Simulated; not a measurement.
The calculation used DFT PBE, scalar-relativistic, plane waves, PAW. All cells share a 420 eV cutoff and Γ-centred k meshes spaced about 0.3 Å⁻¹ or finer (0.25 for metals, 2π included). No spin polarisation.

Relaxed forms of RbTlS:

Cell 1.

```
Rb Tl S
1.0
     5.40932    0.00000    0.00000
     0.00000    5.40932    0.00000
     0.00000    0.00000    7.57646
Rb Tl S
2 2 2
Direct
  0.50000 0.50000 0.00000
  0.00000 0.00000 0.00000
  0.50000 0.50000 0.50000
  0.00000 0.00000 0.50000
  0.50000 0.00000 0.26051
  0.00000 0.50000 0.73949
```

Cell 2.

```
Rb Tl S
1.0
     2.23298    1.28921    6.31109
    -2.23298    1.28921    6.31109
     0.00000   -2.57843    6.31109
Rb Tl S
1 1 1
Direct
  0.15302 0.15302 0.15302
  0.64365 0.64365 0.64365
  0.38377 0.38377 0.38377
```

Cell 3.

```
Rb Tl S
1.0
    -1.93360    1.93360    6.29373
     1.93360   -1.93360    6.29373
     1.93360    1.93360   -6.29373
Rb Tl S
1 1 1
Direct
  0.35413 0.35413 0.00000
  0.62740 0.62740 0.00000
  0.01846 0.01846 0.00000
```

Cell 4.

```
Rb Tl S
1.0
     2.92297    1.68758    3.76483
    -2.92297    1.68758    3.76483
     0.00000   -3.37516    3.76483
Rb Tl S
1 1 1
Cartesian
  0.0000 0.0000 9.9329
  0.0000 0.0000 3.9288
  0.0000 0.0000 6.7173
```

Problem. How do gap and energy differ between these forms?

Solution. Gaps on the mesh: 1.79 eV for cell 4, 1.53 eV for cell 2, 1.09 eV for cell 3, 0.82 eV for cell 1. Lowest in energy is cell 2; cell 4 lies 66 meV/atom higher, cell 1 lies 91 meV/atom higher and cell 3 lies 108 meV/atom higher. The widest gap doesn't belong to the lowest form. Counting S atoms around Rb and Tl (those within 1.25 times the shortest such distance or 1.15 times the sum of covalent radii, 1.27 where that leaves under three; a plus sign parts nearer from farther groups; the shortest distance is added where it exceeds 1.18 times the sum of covalent radii): cell 1 (P4/nmm, 36.9 Å³/atom) has Rb 4, Tl 4 from 3.3 Å; cell 2 (R3m, 36.3 Å³/atom) has Rb 3, Tl 3; cell 3 (I4mm, 31.4 Å³/atom) has Rb 4+1, Tl 4 from 3.1 Å; cell 4 (R3m, 37.1 Å³/atom) has Rb 4, Tl 1.

Gaps are read on each cell's k mesh and can be smaller between its points; Kohn–Sham gaps at this level usually fall short of measured ones. The missing spin–orbit coupling can work the other way here. These runs have no spin–orbit coupling, which can matter for Tl. With atoms moved at random, cell 4 (by 66 meV/atom) fell into a lower structure and cell 2 came back. Cell 1 and cell 3 had no clear such test and can be saddle points. Some structure types and database cells were kept out of the candidates from the start, so a known form may be missing.

Wall-clock times, where recorded: PBE cell relaxation (4 runs, 3 to 6 atoms), 26 s to 2.2 min each on one thread; PBE phonon run, 3.7 min on 3 threads. They ran on Intel Xeon Platinum 8259CL (Skylake/Cascade Lake). Launch command of the longest: `dft run input.yaml --threads 3 --pin off --max-ram 7680MiB --backend cpu --events-out ev --progress --plain --runs-dir out`. The times give a sense of scale, and aren't a controlled comparison. The hosts were shared, so the times are rough. The program was a development build.
